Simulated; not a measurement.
Computed with an electronic-structure code, DFT PBE, scalar-relativistic, plane waves, PAW. All cells share a 420 eV cutoff and Γ-centred k meshes spaced at most about 0.3 Å⁻¹ (about 0.25 or finer for metals, 2π included). Spin is collinear.

Each guess is relaxed in cell and atoms at zero pressure, on a coarse mesh first where it starts far from rest and then on a converged one. The steps can't lower the symmetry of the start, but it can rise. Energies are static (0 K, no zero-point motion).

Two unrelaxed guesses for Mg₃TiN:

A. (collinear spin from parallel moments)

Space group Pm-3m (No. 221). a = 4.019 Å, b = 4.019 Å, c = 4.019 Å, α = 90.00°, β = 90.00°, γ = 90.00°
```
atom  site  symmetry       x       y       z
  Mg    3d    4/mm.m  0.5000  0.0000  0.0000
  Ti    1a      m-3m  0.0000  0.0000  0.0000
   N    1b      m-3m  0.5000  0.5000  0.5000
```

B. (collinear spin from parallel moments)

Space group P4/mmm (No. 123). a = 3.972 Å, b = 3.972 Å, c = 4.464 Å, α = 90.00°, β = 90.00°, γ = 90.00°
```json
{"atom": "Mg", "site": "1b", "symmetry": "4/mmm", "x": "0.0000", "y": "0.0000", "z": "0.5000"}
{"atom": "Mg", "site": "2f", "symmetry": "mmm.", "x": "0.0000", "y": "0.5000", "z": "0.0000"}
{"atom": "Ti", "site": "1a", "symmetry": "4/mmm", "x": "0.0000", "y": "0.0000", "z": "0.0000"}
{"atom": "N", "site": "1d", "symmetry": "4/mmm", "x": "0.5000", "y": "0.5000", "z": "0.5000"}
```

Question: Do they relax into the same structure? If not, which is lower?

Answer: Yes. Both fall into one structure. A: Pm-3m at 13.0 Å³/atom → Pm-3m (antiperovskite type) at 34.7 Å³/atom; B: P4/mmm at 14.1 Å³/atom → Pm-3m (antiperovskite type) at 34.7 Å³/atom. Conventional cell: a = 5.578 Å. Mg is surrounded by 2 Ti at 2.79 Å, 4 N at 3.94 Å and 8 Mg at 3.94 Å; around Ti lie 6 Mg at 2.79 Å; N is surrounded by 12 Mg at 3.94 Å (long contacts).

```cif
data_structure
_symmetry_space_group_name_H-M 'Pm-3m'
_symmetry_Int_Tables_number 221
_cell_length_a 5.5784
_cell_length_b 5.5784
_cell_length_c 5.5784
_cell_angle_alpha 90.000
_cell_angle_beta 90.000
_cell_angle_gamma 90.000
_cell_volume 173.59
loop_
_atom_site_label
_atom_site_type_symbol
_atom_site_symmetry_multiplicity
_atom_site_Wyckoff_symbol
_atom_site_fract_x
_atom_site_fract_y
_atom_site_fract_z
_atom_site_occupancy
Mg1 Mg 3 d 0.50000 0.00000 0.00000 1
Ti1 Ti 1 a 0.00000 0.00000 0.00000 1
N1 N 1 b 0.50000 0.50000 0.50000 1
```

Ends held by symmetry can be saddle points. This end isn't the lowest form computed: that has the antiperovskite type, space group Pm-3m (No. 221) and lies 1.76 eV/atom below it. Even the lowest of the cells shown lies +1.91 eV/atom against the elements. The magnetic state reached may not be the lowest. Some types were kept out of the candidates beforehand, so the set may lack a known form.
